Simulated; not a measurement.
## Pd, A15: geometry optimisation

Theory: DFT, PBEsol, plane waves (420 eV) with PAW, scalar-relativistic. (PAW data from PBE, frozen cores regenerated.)

k-point mesh 5×5×5, Fermi-Dirac smearing 0.1 eV, no spin polarisation. Cell and atoms relax.

Starting structure:

```yaml
crystal:
  lattice:
    - [4.90084, 0.00000, 0.00000]
    - [0.00000, 4.90084, 0.00000]
    - [0.00000, 0.00000, 4.90084]
  atoms:
    - { symbol: Pd, position: [0.00000, 0.00000, 0.00000] }
    - { symbol: Pd, position: [0.50000, 0.50000, 0.50000] }
    - { symbol: Pd, position: [0.25000, 0.00000, 0.50000] }
    - { symbol: Pd, position: [0.75000, 0.00000, 0.50000] }
    - { symbol: Pd, position: [0.50000, 0.25000, 0.00000] }
    - { symbol: Pd, position: [0.50000, 0.75000, 0.00000] }
    - { symbol: Pd, position: [0.00000, 0.50000, 0.25000] }
    - { symbol: Pd, position: [0.00000, 0.50000, 0.75000] }
```

Question: The pressure at the start is 3.6 GPa. By how much does the volume change?

Answer: From 14.71 to 14.99 Å³ per atom, 1.8 %. The final cell has a = 4.931 Å.

Question: How much energy does the relaxation gain?

Answer: 3.0 meV per atom.

Path of the relaxation (the plane waves are chosen anew near the end, which can shift the energy a little):

| step | E − E(final) (meV/atom) | V (Å³/atom) | P (GPa) | max force (eV/Å) |
| --- | --- | --- | --- | --- |
| 0 | 3.03 | 14.714 | 3.65 | 0.000 |
| 1 | 1.89 | 15.199 | -2.58 | 0.000 |
| 2 | 0.08 | 14.994 | -0.11 | 0.000 |
| 3 | 0.08 | 14.986 | 0.00 | 0.000 |
| 4 | 0.00 | 14.986 | -0.01 | 0.000 |

Timing: the PBEsol relaxation behind this (8 atoms in its input) took 7.7 s of wall time on 4 threads of Arm Neoverse V1, with a peak memory of 0.54 GiB. Command: `dft run input.yaml --threads 4 --pin off --max-ram 8192MiB --backend cpu --events-out ev --progress --plain --runs-dir out`. The host was shared with other jobs. The program was a development build.
